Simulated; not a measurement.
**A sheet of TaTeS under strain**

A free-standing layer, 3 atoms in a cell of 3.496 × 3.496 Å at 120° (1T type), 3.36 Å between its outer nuclei, built from a prototype, its stability not tested in these runs. The program: PBE+D3(BJ), PAW, 420 eV, 15×15×1 mesh. It is strained by x per cent equally along both axes, atoms relaxed; y is the tensile stress along x per length. The small cell can't ripple, as a free sheet would under compression.

| x (%) | y (N/m) | vacuum level over E_F (eV) |
| --- | --- | --- |
| -4.0 | -4.21 | 5.07 |
| -2.0 | -2.04 | 4.99 |
| 0.0 | 0.00 | 4.97 |
| 2.0 | 1.86 | 4.97 |
| 4.0 | ? | ? |
| 7.0 | 5.06 | 4.97 |

Fit y = c1 x + c2 x² to the other rows, give the stiffness, and predict the missing row.

Least squares on the rows shown. y = 0.9398 x − 0.03062 x². The stiffness C11 + C12 is 100 c1 = 94 N/m, and the parabola would peak at x = 15 %, far outside the rows, so that is no strength. With a term in x³ added, the coefficient of x becomes 0.9833, 5 % more, which shows how far this figure hangs on the form. At x = 4.0 the fit asked for gives 3.27 N/m. The run gave 3.39 N/m, so the fit is 0.12 N/m too low, 1.3 % of the span of the series, against an rms of 0.06 N/m on the fitted rows. With a term in x³ added, a fit to the same known rows predicts 3.43 N/m, so most of the miss is curvature that the known rows already hold.

In the withheld run the vacuum level lies 4.96 eV over E_F. Spin polarisation was left out, and a magnetic state may lie lower. Spin–orbit coupling is left out, which can shift energies with elements as heavy as these.

Wall-clock times with 3 atoms in the input, where recorded: PBE+D3(BJ) relaxation (5 runs), 1.8 to 2.3 min each; PBE+D3(BJ) cell relaxation, 2.6 min. They ran on one thread (processor not recorded). The times give a sense of scale, and aren't a controlled comparison. The program was a development build.
